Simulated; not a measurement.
**CoN, 2 atoms: a single-point run on CPU cores**

The task is a converged self-consistent solution for CoN in a cell of 2 atoms. How long does it take, and what comes out?

Computed with an electronic-structure code early development (run time, single point, PBE+U, PAW, unless a step's input says otherwise).

## 1. The starting structure

Symmetry: Fm-3m, No. 225, cubic system. Conventional cell: a = 4.020 Å, b = 4.020 Å, c = 4.020 Å, α = 90.00°, β = 90.00°, γ = 90.00°. Co (site symmetry m-3m) has 6 N at 2.01 Å as nearest neighbours. N (site symmetry m-3m) is surrounded by 6 Co at 2.01 Å.

As a file:

```xyz
2
Lattice="0.0000 2.0100 2.0100 2.0100 0.0000 2.0100 2.0100 2.0100 0.0000" Properties=species:S:1:pos:R:3 pbc="T T T"
Co    0.0000    0.0000    0.0000
N     2.0100    2.0100    2.0100
```

## 2. The run

Input file input.yaml:

```yaml
crystal:
  lattice: [[0,2.01,2.01],[2.01,0,2.01],[2.01,2.01,0]]
  atoms:
    - { symbol: Co, position: [0, 0, 0], spin: 2.0 }
    - { symbol: N, position: [0.5, 0.5, 0.5], spin: 0 }
kpoints: { mp_grid: { grid: [6, 6, 6] } }
hamiltonian: { xc: pbe, pseudopotentials: { kind: paw, source: dft }, hubbard: [{ species: Co, l: d, u_eff: 3.3 }] }
magnetization: { spin_polarized: true }
scf: { occupations: { method: fermi_dirac, width: 0.05 eV } }
```

Command:

```console
> dft run input --backend cpu --progress --threads 11 --events-out ev
```

The run wrote its events to ev, one JSON record a line, each with the seconds since the start. Shown abridged and rounded, without the events on hardware, phases and memory, routine notices, empty fields, tables of k points and occupations, and bookkeeping fields. The stream was stored slimmed: long arrays are kept only as their count, sum of squares and largest size, and of events that repeat many times not all were kept.

ev, cut to the lines that bear on the results:

```text
{"event":"step_started","wall_s":0.192,"data":{"kind":"scf"}}
{"event":"scf_started","wall_s":0.274,"data":{"index":0,"role":"production"}}
[...]
{"event":"scf_started","wall_s":5.364,"data":{"index":1,"role":"production"}}
[...]
{"event":"finished","wall_s":11.393,"data":{"n_iterations":36,"converged":true,"free_energy_ev":-5507.319222,"memory":{"peak_rss_gib":0.559204}}}
{"event":"step_finished","wall_s":11.404,"data":{"kind":"scf"}}
```

It took 12 s on 11 threads of Arm Neoverse V2 (Grace), shared host; peak memory 0.91 GiB. 

## 3. Derived from the events

The clock, by part of the run:

| stage | seconds | share (%) |
| --- | --- | --- |
| start-up | 0.27 | 2 |
| first SCF | 4.6 | 40 |
| all after it | 6.5 | 57 |

## 4. Results

| quantity | value |
| --- | --- |
| free energy | -5507.3192 eV (-2753.6596 eV/atom) |
| electrons solved for | 22 |
| SCF passes in all | 41 |
| wall time | 12 s (11 threads of Arm Neoverse V2 (Grace), shared host) |

**Reading.** The largest share of the engine's clock (57 %) was the work after the first SCF. With sampling this coarse (it equals a supercell 14 Å thick at its thinnest) the numbers aren't converged for the crystal.
